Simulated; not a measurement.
# H-CC-Cl chair bilayer (AA) in a perpendicular field

What dipole does a perpendicular field induce in the H-CC-Cl chair bilayer (AA)? A positive field points along +c.

Calculated with an electronic-structure code; plane-wave DFT, PBEsol-D3(BJ), built-in PAW, in the first sound run; inputs show where later runs differ.

## 1. Starting point

The cell holds 8 atoms: 2 Cl, 4 C and 2 H. Its edges and angles: a = 2.508 Å, b = 2.508 Å, c = 49.813 Å, α = 90.0°, β = 90.0°, γ = 120.0°. Regions: layer 1: H-CC-Cl chair, 4 atoms (1 Cl, 2 C and 1 H); layer 2: H-CC-Cl chair, 4 atoms (1 Cl, 2 C and 1 H). Vacuum lies along c.

## 2. Relaxation

The starting cell is a guess, so the in-plane lattice and the atoms are relaxed first, with the slab cut off from its images along the normal.

File input.yaml:

```yaml
crystal:
  lattice:
    - [2.508, 0.0, 0.0]
    - [-1.254, 2.1719917127, 0.0]
    - [0.0, 0.0, 49.8133333331]
  atoms:
    - { symbol: Cl, position: [0.6666666667, 0.3333333333, 0.4055139186] }
    - { symbol: C, position: [0.6666666667, 0.3333333333, 0.4412473233] }
    - { symbol: C, position: [0.3333333333, 0.6666666667, 0.4514186296] }
    - { symbol: H, position: [0.3333333333, 0.6666666667, 0.4728988223] }
    - { symbol: Cl, position: [0.6666666667, 0.3333333333, 0.5271011777] }
    - { symbol: C, position: [0.6666666667, 0.3333333333, 0.5628345825] }
    - { symbol: C, position: [0.3333333333, 0.6666666667, 0.5730058886] }
    - { symbol: H, position: [0.3333333333, 0.6666666667, 0.5944860814] }
  periodic: [true, true, false]
kpoints:
  mp_grid: { grid: [18, 18, 1] }
hamiltonian:
  xc: pbesol
  dispersion: d3bj
scf:
  occupations: { method: fermi_dirac, width: 0.05 }
  convergence: { dr2_threshold: 1.0e-09 }
relax:
  f_tol: 0.004
  max_steps: 90
  cell: {}
output:
  write_potential: true
  write_density: true
  volumetric_format: npy
```

Launch:

```bash
$ dft run input.yaml --threads 4 --pin off --max-ram 6144MiB --backend cpu --events-out ev --progress --plain --runs-dir out
```

Numbers of over 12 decimals in the logs are rounded to 6 here.

What it wrote:

```text
Warning: relax.cell: scf.convergence.dr2_threshold = 1e-9 eV is looser than the 2.12270559049e-10 eV advised for a relaxation that steers and ends on the stress (1e-10 eV for each atom of the cell: 8, times the square of relax.cell.stress_2d_tol = 0.05 N/m over 19.4 Å (the atoms' height at the walk's start and 5 Å past either face), 2.576e-2 GPa, over a crystal's default 0.05). What an SCF threshold leaves in a stress goes as its square root, and in the free energy as the threshold itself, and one threshold admits the most on a small cell: [figures from the program's tests cut] Set scf.convergence.dr2_threshold to 2.12270559049e-10 eV or tighter. [rest of the remark cut]
Engine: dft, x86_64-unknown-linux-gnu
Pseudopotentials: kind: paw
Pseudopotential: Cl, paw, valence charge 7, recommended cutoff 420 eV (normal), Cl.paw
Pseudopotential: C, paw, valence charge 4, recommended cutoff 420 eV (normal), C.paw
Pseudopotential: H, paw, valence charge 1, recommended cutoff 420 eV (normal), H.paw
Functional definition: PBEsol
  exchange = pbesol_x
  correlation = pbesol_c
Crystal: 8 atoms, lattice volume = 271.351 Å³
Basis set: ecut = 420 eV, 5285 PW (Γ), exchange–correlation on 36×36×720 points (8 copies of the dense FFT grid, shifted against one another)
Bands: 24, of which v1, the nominal top of the filled ones, is band 16 counted from 1 (15 counted from 0)
Symmetry: 6 space group operations
Space group: P3m1 (ITA 156), of the structure as read, at distance tolerance 6.5e-5 Å
k-points: 37 of 324 (time reversal used)
Non-local potential: Cl, projectors of the file, l = 0: 2, l = 1: 2, l = 2: 2
Non-local potential: C, projectors of the file, l = 0: 2, l = 1: 2, l = 2: 1
Non-local potential: H, projectors of the file, l = 0: 2, l = 1: 1
PAW form: soft (Blöchl's): semilocal exchange-correlation on the pseudo side does not see the compensation charge
PAW frozen core: Cl, regenerated for the run's functional, and the local potential with it (the file was generated under x = pbe(κ = 0.804, μ = 0.219515), c = pbe(β = 0.066725))
PAW frozen core: C, regenerated for the run's functional, and the local potential with it (the file was generated under x = pbe(κ = 0.804, μ = 0.219515), c = pbe(β = 0.066725))
PAW one-centre angular grid: Cl, 110 points (default); XC on 64 Gauss nodes
PAW one-centre angular grid: C, 110 points (default); XC on 64 Gauss nodes
PAW one-centre angular grid: H, 110 points (default); XC on 64 Gauss nodes
Initial density: superposition of atomic densities (neutral atoms: chi_scale 0, normalization atom), corrected by the library's trained network
Initial wavefunctions: pseudopotential atomic-orbital guess
Functional: x = pbesol(κ = 0.804, μ = 0.123457), c = pbesol(β = 0.046)
SCF iter   1: F=—  HF=-3138.177787 eV  |F-HF|=—  |Δ(HF+E_count)|=         —  Δρ=2.64e-2  dr2=1.89e2  ethr=1.77e-3  ⟨swp⟩=17.5  Hψ=8860  notcnv=0  defer=28
preconditioner: auto → LDOS  [metal: Δε(μ)=0.054 eV  Ē_g=13.142 eV  σ=0.050 eV  W_gap=0.25  n_scr=30 (ndim 8)  ℏωp=12.8 eV  f_vac=0.741  D(μ)=2.12/eV (n_scr^D=18)  β→1.0]
SCF iter   2: F=—  HF=-3136.609307 eV  |F-HF|=—  |Δ(HF+E_count)|=    1.57e0  Δρ=1.65e-2  dr2=4.12e1  ethr=1.77e-3  ⟨swp⟩=5.1  Hψ=2597  notcnv=0  defer=63
SCF iter   3: F=—  HF=-3136.264407 eV  |F-HF|=—  |Δ(HF+E_count)|=   3.45e-1  Δρ=1.32e-2  dr2=4.77e0  ethr=1.77e-3  ⟨swp⟩=5.7  Hψ=2820  notcnv=0  defer=61
SCF iter   4: F=—  HF=-3136.055949 eV  |F-HF|=—  |Δ(HF+E_count)|=   2.08e-1  Δρ=6.75e-3  dr2=6.78e-1  ethr=1.77e-3  ⟨swp⟩=5.7  Hψ=2713  notcnv=0  defer=80
SCF iter   5: F=—  HF=-3135.959855 eV  |F-HF|=—  |Δ(HF+E_count)|=   9.61e-2  Δρ=2.37e-3  dr2=9.90e-2  ethr=1.77e-3  ⟨swp⟩=4.7  Hψ=2084  notcnv=0  defer=75
SCF iter   6: F=—  HF=-3135.953991 eV  |F-HF|=—  |Δ(HF+E_count)|=   5.86e-3  Δρ=6.60e-4  dr2=2.11e-2  ethr=3.09e-4  ⟨swp⟩=5.2  Hψ=2299  notcnv=0  defer=81
SCF iter   7: F=—  HF=-3135.953723 eV  |F-HF|=—  |Δ(HF+E_count)|=   2.69e-4  Δρ=2.51e-4  dr2=6.52e-3  ethr=6.58e-5  ⟨swp⟩=4.0  Hψ=1478  notcnv=0  defer=72
SCF iter   8: F=—  HF=-3135.953703 eV  |F-HF|=—  |Δ(HF+E_count)|=   1.92e-5  Δρ=1.11e-4  dr2=1.74e-3  ethr=2.04e-5  ⟨swp⟩=3.1  Hψ=1139  notcnv=0  defer=67
SCF iter   9: F=—  HF=-3135.953578 eV  |F-HF|=—  |Δ(HF+E_count)|=   1.25e-4  Δρ=3.80e-5  dr2=3.79e-4  ethr=5.42e-6  ⟨swp⟩=2.8  Hψ=1130  notcnv=0  defer=67
SCF iter  10: F=—  HF=-3135.953560 eV  |F-HF|=—  |Δ(HF+E_count)|=   1.76e-5  Δρ=2.83e-5  dr2=2.15e-4  ethr=1.18e-6  ⟨swp⟩=2.1  Hψ=1193  notcnv=0  defer=69
SCF iter  11: F=—  HF=-3135.953622 eV  |F-HF|=—  |Δ(HF+E_count)|=   6.15e-5  Δρ=8.22e-5  dr2=7.47e-5  ethr=6.73e-7  ⟨swp⟩=3.3  Hψ=1272  notcnv=0  defer=73
SCF iter  12: F=—  HF=-3135.953610 eV  |F-HF|=—  |Δ(HF+E_count)|=   1.21e-5  Δρ=3.14e-5  dr2=9.87e-6  ethr=2.33e-7  ⟨swp⟩=1.9  Hψ=1091  notcnv=0  defer=71
SCF iter  13: F=—  HF=-3135.953607 eV  |F-HF|=—  |Δ(HF+E_count)|=   3.30e-6  Δρ=1.13e-5  dr2=1.09e-6  ethr=3.08e-8  ⟨swp⟩=3.2  Hψ=1568  notcnv=0  defer=70
SCF iter  14: F=—  HF=-3135.953559 eV  |F-HF|=—  |Δ(HF+E_count)|=   4.76e-5  Δρ=5.75e-6  dr2=2.88e-7  ethr=3.41e-9  ⟨swp⟩=3.0  Hψ=1523  notcnv=0  defer=70
SCF iter  15: F=—  HF=-3135.953559 eV  |F-HF|=—  |Δ(HF+E_count)|=   1.33e-8  Δρ=1.95e-6  dr2=2.60e-8  ethr=8.99e-10  ⟨swp⟩=2.8  Hψ=1475  notcnv=0  defer=70
SCF iter  16: F=—  HF=-3135.953559 eV  |F-HF|=—  |Δ(HF+E_count)|=   1.02e-8  Δρ=6.82e-7  dr2=5.58e-9  ethr=8.12e-11  ⟨swp⟩=3.3  Hψ=1731  notcnv=0  defer=70
SCF iter  17: F=-3135.953559 eV  HF=-3135.953559 eV  |F-HF|=3.10e-9  |Δ(HF+E_count)|=   1.13e-8  Δρ=2.26e-7  dr2=4.42e-10  ethr=3.13e-12  ⟨swp⟩=9.8  Hψ=7078  notcnv=0
SCF 1 converged in 17 iterations: F = -3135.953559 eV  dr2 = 4.42e-10
  greatest PAW one-centre occupation: 0.919 electrons in one spin orbital (limit 2), on the Cl atom at site 4 (counted from 0), in its partial waves of l = 0
relax step   1: F+E_penalty+E_count = -3135.95355908 eV  Δ(F+E_penalty+E_count) = +0.000e0 eV  max|allowed force component| = 2.918e0 eV/Å  Δτ_max = 0.0000 Å  P = +51.122 N/m  Ω = 271.351 Å³  fix = [c, alpha, beta]  reactions: c +0.000 N/m  (17 SCF iters, accepted)
Crystal: 8 atoms, lattice volume = 298.465 Å³
Basis set: ecut = 420 eV, 5969 PW (Γ), exchange–correlation on 36×36×720 points (8 copies of the dense FFT grid, shifted against one another)
Initial density: handed on by an earlier stage of this run
Initial wavefunctions: those handed on with the density
SCF iter   1: F=—  HF=-3137.345027 eV  |F-HF|=—  |Δ(HF+E_count)|=         —  Δρ=1.10e-2  dr2=1.60e0  ethr=3.10e-3  ⟨swp⟩=12.5  Hψ=6357  notcnv=0  defer=13
[...]
relax step   9: F+E_penalty+E_count = -3137.44320832 eV  Δ(F+E_penalty+E_count) = -3.473e-7 eV  max|allowed force component| = 2.610e-4 eV/Å  Δτ_max = 0.0003 Å  P = +0.000 N/m  Ω = 316.623 Å³  energy of the carried Pulay correction = -2.735e-2 eV  fix = [c, alpha, beta]  reactions: c +0.000 N/m  (6 SCF iters, accepted)
relax step  10: F+E_penalty+E_count = -3137.50700315 eV  Δ(F+E_penalty+E_count) = -6.379e-2 eV  max|allowed force component| = 1.934e-2 eV/Å  Δτ_max = 0.0000 Å  P = +1.469 N/m  Ω = 316.623 Å³  fix = [c, alpha, beta]  reactions: c +0.000 N/m  stress off target by 1.47e0 N/m on what of the cell is left free  SCF on the basis re-selected at this cell (its energy is not comparable with the rows above)  (12 SCF iters)
relax step  11: F+E_penalty+E_count = -3137.50772820 eV  Δ(F+E_penalty+E_count) = -7.251e-4 eV  max|allowed force component| = 1.408e-2 eV/Å  Δτ_max = 0.0012 Å  P = +0.258 N/m  Ω = 318.047 Å³  energy of the carried Pulay correction = -8.236e-4 eV  fix = [c, alpha, beta]  reactions: c +0.000 N/m  (11 SCF iters, accepted)
relax step  12: F+E_penalty+E_count = -3137.50760360 eV  Δ(F+E_penalty+E_count) = +1.246e-4 eV  max|allowed force component| = 2.333e-3 eV/Å  Δτ_max = 0.0007 Å  P = +0.003 N/m  Ω = 318.351 Å³  energy of the carried Pulay correction = -1.002e-3 eV  fix = [c, alpha, beta]  reactions: c +0.000 N/m  (9 SCF iters, accepted)
iter 1 solved again at ethr=1.32e-6 eV; its pass at ethr=3.10e-3 eV (dr2=4.21e-4 eV) is discarded
SCF iter   1: F=—  HF=-3137.508111 eV  |F-HF|=—  |Δ(HF+E_count)|=         —  Δρ=3.72e-5  dr2=7.06e-5  ethr=1.32e-6  ⟨swp⟩=4.8  Hψ=11320  notcnv=0
preconditioner: auto → LDOS  [metal: Δε(μ)=0.066 eV  Ē_g=13.403 eV  σ=0.050 eV  W_gap=0.31  n_scr=28 (ndim 8)  ℏωp=11.8 eV  f_vac=0.761  D(μ)=0.57/eV (n_scr^D=8)  β→1.0]
SCF iter   2: F=—  HF=-3137.508611 eV  |F-HF|=—  |Δ(HF+E_count)|=   5.01e-4  Δρ=1.65e-5  dr2=3.88e-5  ethr=2.21e-7  ⟨swp⟩=3.1  Hψ=1345  notcnv=0  defer=6
SCF iter   3: F=—  HF=-3137.508592 eV  |F-HF|=—  |Δ(HF+E_count)|=   1.97e-5  Δρ=8.05e-6  dr2=7.32e-6  ethr=1.21e-7  ⟨swp⟩=1.4  Hψ=917  notcnv=0  defer=6
SCF iter   4: F=—  HF=-3137.508607 eV  |F-HF|=—  |Δ(HF+E_count)|=   1.57e-5  Δρ=4.86e-6  dr2=3.37e-6  ethr=2.29e-8  ⟨swp⟩=1.8  Hψ=996  notcnv=0  defer=6
SCF iter   5: F=—  HF=-3137.508628 eV  |F-HF|=—  |Δ(HF+E_count)|=   2.07e-5  Δρ=2.89e-6  dr2=1.11e-6  ethr=1.05e-8  ⟨swp⟩=1.6  Hψ=944  notcnv=0  defer=6
SCF iter   6: F=—  HF=-3137.508629 eV  |F-HF|=—  |Δ(HF+E_count)|=   9.89e-7  Δρ=1.67e-6  dr2=4.39e-7  ethr=3.48e-9  ⟨swp⟩=1.8  Hψ=991  notcnv=0  defer=6
SCF iter   7: F=—  HF=-3137.508630 eV  |F-HF|=—  |Δ(HF+E_count)|=   1.10e-6  Δρ=1.36e-6  dr2=2.70e-7  ethr=1.37e-9  ⟨swp⟩=1.5  Hψ=914  notcnv=0  defer=6
SCF iter   8: F=—  HF=-3137.508631 eV  |F-HF|=—  |Δ(HF+E_count)|=   5.44e-7  Δρ=4.38e-7  dr2=2.24e-8  ethr=8.45e-10  ⟨swp⟩=1.3  Hψ=888  notcnv=0  defer=6
SCF iter   9: F=—  HF=-3137.508631 eV  |F-HF|=—  |Δ(HF+E_count)|=   4.97e-8  Δρ=1.37e-7  dr2=1.52e-9  ethr=7.00e-11  ⟨swp⟩=2.1  Hψ=1194  notcnv=0  defer=7
SCF iter  10: F=-3137.508631 eV  HF=-3137.508631 eV  |F-HF|=1.66e-9  |Δ(HF+E_count)|=   3.45e-8  Δρ=5.90e-8  dr2=2.57e-11  ethr=3.13e-12  ⟨swp⟩=17.4  Hψ=7644  notcnv=0
SCF 13 converged in 10 iterations: F = -3137.508631 eV  dr2 = 2.57e-11
relax step  13: F+E_penalty+E_count = -3137.50863069 eV  Δ(F+E_penalty+E_count) = -1.027e-3 eV  max|allowed force component| = 2.123e-3 eV/Å  Δτ_max = 0.0000 Å  P = +0.011 N/m  Ω = 318.351 Å³  fix = [c, alpha, beta]  reactions: c +0.000 N/m  stress off target by 1.06e-2 N/m on what of the cell is left free  SCF on the basis re-selected at this cell (its energy is not comparable with the rows above)  (10 SCF iters)
basis re-selected at this cell: Δ(F+E_penalty+E_count) = -1.027e-3 eV, ΔP = +0.007 N/m vs the last step (what re-selecting the basis moved, of the pressure what is left beyond the Pulay correction that the steps carried, after the strain that the cell walked since its last selection, with what the two solves' SCF thresholds leave and, on support functions, any second-order correction that the steps lacked; it is no m [...]
WARN: The output density's exchange-correlation potential varies sharply where the density is thin. Do not read a vacuum level from v_tot or v_xc, or from such a field of the output density. On a cell that repeats whose density bears no net charge and no dipole along the vacuum's axis use v_es (v_loc + v_h of the components); under efield.dipole_correction with no amplitude use v_es + v_field, which holds any externa [...]
SCF converged after 10 iterations
Free energy (F): -3137.508631 eV
Harris-Foulkes:  -3137.508631 eV  (|F-HF|=1.66e-9)
Internal energy: -3137.503916 eV  (E = F + TS)
E sigma→0 (E₀):  -3137.506273 eV
Entropy (-TS):   -0.004715 eV (-0.589 meV/atom)
Fermi energy:    -2.564786 eV
--- Per-component energies (eV) ---
  E_band       = -395.343665
  E_kinetic    = 708.591229
  E_local      = -131696.974780  (includes V_loc(G=0)·N_el)
  E_nonlocal   = 166.728871
  E_hartree    = 65475.339045
  E_xc         = -420.620054
  E_vxc        = -503.479216  (∫ρ·V_xc dr)
  E_paw        = -1664.358081  (= ΣΔE_a)
  E_vpaw       = -20.885583  (= ΣTr[D̂ρ^β])
  E_aug_tail   = -0.002440  (compensation charges beyond the density's cutoff)
  E_ewald      = 64294.269159
  E_disp       = -0.718131  (pairwise vdW)
  E_core_change = 0.241266  (= ΣΔE_core)
  E_smearing   = -0.004715  (= −TS)
  E_closure    = 0.000000  (closes the sum)
  Σ components = -3137.508631   (vs F -3137.508631, Δ=0.00e0)
--- Forces (eV/Å), atoms counted from 1 ---
  atom   1  Cl     0.00000000    -0.00000000     0.00182118
  atom   2  C      0.00000000     0.00000000     0.00112246
  atom   3  C      0.00000000    -0.00000000    -0.00212371
  atom   4  H      0.00000000     0.00000000    -0.00084470
  atom   5  Cl     0.00000000    -0.00000000    -0.00088122
  atom   6  C      0.00000000     0.00000000     0.00036432
  atom   7  C      0.00000000    -0.00000000     0.00168662
  atom   8  H      0.00000000     0.00000000    -0.00115096
  max |Σ_I F_I| component: 6.00e-6 eV/Å
--- 2D stress c σ (N/m, compression-positive) ---
        0.010565      -0.000000      -0.000000
       -0.000000       0.010565       0.000000
       -0.000000       0.000000       0.000000
  P = ½ c Tr σ = 0.0106 N/m
--- Band table (eV; the first three rows and the last of 37) ---
  k-point 0: bands = [... 12 lower, -3.3878, -3.3878, -2.6915, -2.4866, -2.4866, -1.4981, -0.9011, -0.5638, ... 4 higher]
  k-point 1: bands = [... 12 lower, -3.7064, -3.4448, -2.8049, -2.6146, -2.5429, -1.4244, -0.8237, -0.4808, ... 4 higher]
  k-point 2: bands = [... 12 lower, -4.5126, -3.6124, -3.6005, -2.7088, -2.3935, -1.2589, -0.6188, -0.3210, ... 4 higher]
  k-point 36: bands = [... 12 lower, -9.2593, -8.5850, -8.3134, -7.5718, -0.2352, 0.8768, 1.1665, 2.1915, ... 4 higher]
  the weakly bound empty levels are not read free of the cell's end (no_gap_told)
--- Relaxed structure (11 steps of the walk, 11 accepted, 2 SCFs on fresh bases) ---
  F+E_penalty+E_count = -3137.50863069 eV   max|allowed force component| = 2.123e-3 eV/Å   (the final SCF, on the basis selected at the relaxed cell)
  cell:  # Å, volume = 318.3510 Å³
    - [2.716533, 0, 0]
    - [-1.358267, 2.352587, 0]
    - [0, 0, 49.8133333331]
  atoms:
    - { symbol: Cl, position: [0.666667, 0.333333, 0.412190] }
    - { symbol: C, position: [0.666667, 0.333333, 0.447589] }
    - { symbol: C, position: [0.333333, 0.666667, 0.456825] }
    - { symbol: H, position: [0.333333, 0.666667, 0.479110] }
    - { symbol: Cl, position: [0.666667, 0.333333, 0.521429] }
    - { symbol: C, position: [0.666667, 0.333333, 0.556871] }
    - { symbol: C, position: [0.333333, 0.666667, 0.566089] }
    - { symbol: H, position: [0.333333, 0.666667, 0.588403] }
```

Elapsed: 33 s, on 4 threads of AMD EPYC 9R45 (Zen 5), shared host; peak memory 0.82 GiB.

Step by step:

| step | energy less that of the first step (eV) | largest force component (eV/Å) | volume (Å³) |
| --- | --- | --- | --- |
| 1 | 0.0000 | 2.9182 | 271.35 |
| 2 | -1.1929 | 1.1575 | 298.46 |
| 3 | -1.4601 | 0.6484 | 312.78 |
| 4 | -1.4780 | 0.3662 | 317.22 |
| 5 | -1.4818 | 0.4459 | 317.61 |
| 6 | -1.4895 | 0.0330 | 316.60 |
| 7 | -1.4896 | 0.0161 | 316.67 |
| 8 | -1.4896 | 0.0054 | 316.62 |
| 9 | -1.4896 | 0.0003 | 316.62 |
| 10* | -1.5534 | 0.0193 | 316.62 |
| 11 | -1.5542 | 0.0141 | 318.05 |
| 12 | -1.5540 | 0.0023 | 318.35 |
| 13* | -1.5551 | 0.0021 | 318.35 |

Relaxation steps marked * repeat the geometry before them on a plane-wave basis chosen anew for their cell, so energy and pressure can jump there.

The run keeps the 6 symmetry operations that it works with, so distortions that break them were not tested.

| cell as run | before | after | change |
| --- | --- | --- | --- |
| a (Å) | 2.508 | 2.717 | +8.3 % |
| b (Å) | 2.508 | 2.717 | +8.3 % |

The atoms that moved most (Å, along periodic axes as changes of fractional coordinates times the final cell, across vacuum about the mean position):

| atom | dx | dy | dz | length |
| --- | --- | --- | --- | --- |
| C7 | 0.000 | 0.000 | -0.345 | 0.345 |
| Cl1 | 0.000 | 0.000 | 0.333 | 0.333 |
| C2 | 0.000 | 0.000 | 0.316 | 0.316 |
| H4 | 0.000 | 0.000 | 0.309 | 0.309 |
| H8 | 0.000 | 0.000 | -0.303 | 0.303 |
| C6 | 0.000 | 0.000 | -0.297 | 0.297 |
| Cl5 | 0.000 | 0.000 | -0.283 | 0.283 |
| C3 | 0.000 | 0.000 | 0.269 | 0.269 |

Numbers from this step:

- energy at zero smearing: -3137.5063 eV

The lattice constant a goes from 2.508 to 2.717 Å.

[end of part 1 of 4]

[Logs are printed without paths, hosts, clocks, repeated set-up lines and the standing remarks that a program may print on its own settings, such as how far it seeks lower states.]

[Hosts, paths, dates, database ids (printed as entryN), source tags and the programs' standing remarks are cut or masked in the printed files.]

[Maps of the electrostatic potential energy from the program leave out the sawtooth potential of an applied field or a dipole correction, so their vacuum need not be flat; planar profiles and work functions include it.]
